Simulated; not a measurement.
**What DFT gives for TaTlS$_{2}$**

```
Tl Ta S
1.0
     0.00248   -0.00239    6.21816
     3.90425   -3.90123    3.11214
     3.90192    3.90137   -3.10903
Tl Ta S
2 2 4
Cartesian
  3.9175 -3.8601 4.6702
  3.8815 3.8720 1.5712
  3.8946 0.0198 4.6934
  3.8963 -0.0092 1.5833
  5.1728 1.2679 3.1052
  2.6682 1.2521 -0.0392
  2.6546 -1.2329 3.1171
  5.1390 -1.1722 6.2720
```

The numbers come from plane-wave PAW DFT: r2SCAN, no spin polarisation, 500 eV, 4×3×3 (shifted by 0.5, 0, 0 steps) k points, fermi-dirac occupations (width 0.0298 eV). Nothing was relaxed.

Problem. What does the stress say?

Solution. The pressure is 3.3 GPa (compression positive), so with the atoms held at these fractions the cell would first expand; the forces are large, so a full relaxation may end otherwise. The principal stresses 1.8, 2.3, 5.9 GPa differ, so its shape would change too.

Problem. Metal or insulator?

Solution. It is a metal, with about 4.4 states/eV a cell as the mean within 0.25 eV of the Fermi level, mostly Ta d (77 %).

Problem. Describe some of the short contacts.

Solution. Ta–S at 2.28 Å: least valence density 0.74 e/Å³ and ELF 0.32 there. Tl–Tl at 3.10 Å: least valence density 0.19 e/Å³ and ELF 0.21 there. Tl–S at 3.29 Å: least valence density 0.11 e/Å³ and ELF 0.10 there. Both are smooth PAW fields, read partly inside the augmentation spheres.

Problem. Where is the largest force?

Solution. The largest is on S8: 1.41 eV/Å, components (0.86, -1.01, -0.47). It makes 157° with the line to a nearest neighbour, Ta4 at 2.29 Å, pointing away from it.

Problem. Is it stable against the elements?

Solution. -0.62 eV an atom against the elements' usual phases (free molecules for gases, crystals otherwise, with no correction for O₂ or N₂), so it is bound against them; other compounds may still compete. Relaxing would lower it.

Origin: a cell with some sites substituted, so it need not be a known compound. Caveats: many states at the Fermi level without spin polarisation, so a magnetic state may lie lower; the k mesh is coarse if the cell is a metal.

The run behind this (8 atoms in its input) took 58 s on 2 threads (processor not recorded). The program was a development build.
